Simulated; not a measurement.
The calculation used an electronic-structure code, DFT PBE, scalar-relativistic, plane waves, PAW. All cells share a 420 eV cutoff and Γ-centred k meshes spaced about 0.3 Å⁻¹ or finer (0.25 for metals, 2π included). No spin polarisation.

Relaxed structures of Hf₂Br, with energies over the first row. Coordination counts Br atoms around Hf (those within 1.25 times the shortest such distance or 1.15 times the sum of covalent radii; a plus sign parts nearer from farther groups; the shortest distance is added where it exceeds 1.18 times the sum of covalent radii; a slash parts the counts of unlike sites).

```
#   form             sites  V (Å³/atom)         coordination  ΔE (meV/atom)
1  P-3m1  Hf 2c, 2d; Br 2d         25.8  Hf 3/3+3 from 4.8 Å              0
2  P-3m1  Hf 2d, 2d; Br 2d         25.5    Hf 1 from 4.4 Å/3             27
```

A further structure, relaxed alike:

```
Hf Br
1.0
     3.37091    0.00000    0.00000
    -1.68545    2.91929    0.00000
     0.00000    0.00000   13.62054
Hf Br
4 2
Direct
  0.33333 0.66667 0.41783
  0.33333 0.66667 0.08217
  0.66667 0.33333 0.91783
  0.66667 0.33333 0.58217
  0.00000 0.00000 0.25000
  0.00000 0.00000 0.75000
```

Problem. Where does it fall in the ranking, and at what energy?

Solution. It is the highest, 297 meV/atom above row 1, with space group P6_3/mmc (No. 194) and 22.3 Å³/atom. Counting Br atoms around Hf, this cell has Hf 3 and row 1 has Hf 3/3+3 from 4.8 Å. Hf is surrounded by 3 Hf at 2.97 Å, 3 Br at 3.00 Å and 6 Hf at 3.37 Å; around Br lie 6 Hf at 3.00 Å and 6 Br at 3.37 Å.

The k mesh leaves some 4 meV/atom of noise in the energy of each metallic cell. No dispersion correction is applied, so the spacing and binding between layers, chains or molecules are poorly described (P-3m1 at 25.8 Å³/atom, P-3m1 at 25.5 Å³/atom), and this can change margins and order among such cells. These runs have no spin–orbit coupling, which can matter for Hf. Cells relaxed within their symmetry can be saddle points.

Wall time of the runs, where recorded: PBE cell relaxation (3 runs, 6 atoms), 4.4 to 6.6 min each on one thread; PBE phonon run, 31 min on 3 threads. They ran on Intel Xeon at 2.5 GHz (Skylake/Cascade Lake). Launch command of the longest: `dft run input.yaml --threads 3 --pin off --max-ram 7680MiB --backend cpu --events-out ev --progress --plain --runs-dir out`. Each time covers all that its run computed. The hosts were shared with other jobs. The program was a development build.
